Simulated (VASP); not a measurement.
# Be: relaxation of the cell

Be, Im-3m (no. 229), 1 atom in the cell. RPBE; PAW potentials Be (PBE set).

The cell is changed on purpose: volume scaled by 1.06.

What the run is for: cell; Relaxation passes: 3.

## Input

INCAR.step1:
```
SYSTEM = Be
GGA = RP ; ISMEAR = 2
SIGMA = 0.05 ; LWAVE = .FALSE.
LCHARG = .FALSE. ; NSW = 80
PREC = Accurate ; LASPH = .TRUE.
LREAL = .FALSE. ; ALGO = Normal
EDIFF = 1E-7 ; NELM = 120
GGA_COMPAT = .FALSE. ; IBRION = 2
ISIF = 3 ; EDIFFG = -0.002
NELMIN = 4 ; ENCUT = 650
POTIM = 0.5
```

INCAR.step4, as INCAR.step1 but for:
```
- NSW = 80
- IBRION = 2
- ISIF = 3
- EDIFFG = -0.002
- NELMIN = 4
- POTIM = 0.5
+ ISIF = 2
```

KPOINTS:
```
Automatic mesh
0
Gamma
  20 20 20
  0 0 0
```

POSCAR.step1:
```
Be
1.0
   -1.2776981900      1.2776981900      1.2776981900
    1.2776981900     -1.2776981900      1.2776981900
    1.2776981900      1.2776981900     -1.2776981900
Be
1
Direct
    0.0000000000      0.0000000000      0.0000000000
```

Commands (each step's output is kept before the next begins):
```
cat potpaw_PBE.64/Be/POTCAR > POTCAR
cp INCAR.step1 INCAR
cp POSCAR.step1 POSCAR
mpirun -np 1 vasp_std > vasp.out
cp CONTCAR POSCAR
mpirun -np 1 vasp_std > vasp.out
cp CONTCAR POSCAR
mpirun -np 1 vasp_std > vasp.out
cp CONTCAR POSCAR
cp INCAR.step4 INCAR
mpirun -np 1 vasp_std > vasp.out
```

## Result

- Volume (A^3): 8.024
- Pressure left (GPa): -0.02
- Ionic steps: 5
- SCF steps in all: 50

Ionic steps (each pass sets up its plane waves anew for its first cell):

| Pass | Step | Energy (eV) | Volume (A^3/atom) | Pressure (GPa) | SCF steps |
|---|---|---|---|---|---|
| 1 | 1 | -3.40913 | 8.3434 | -4.39 | 10 |
| 1 | 2 | -3.41357 | 8.0703 | -0.71 | 6 |
| 1 | 3 | -3.41368 | 8.0239 | -0.03 | 4 |
| 2 | 4 | -3.41365 | 8.0239 | -0.02 | 10 |
| 3 | 5 | -3.41365 | 8.0239 | -0.02 | 10 |

The volume after each pass is 8.0239, 8.0239, 8.0239 A^3/atom.

VASP 6.6.1 took 24 s on 1 core (Intel Xeon 6975P-C (Granite Rapids)), a shared host.
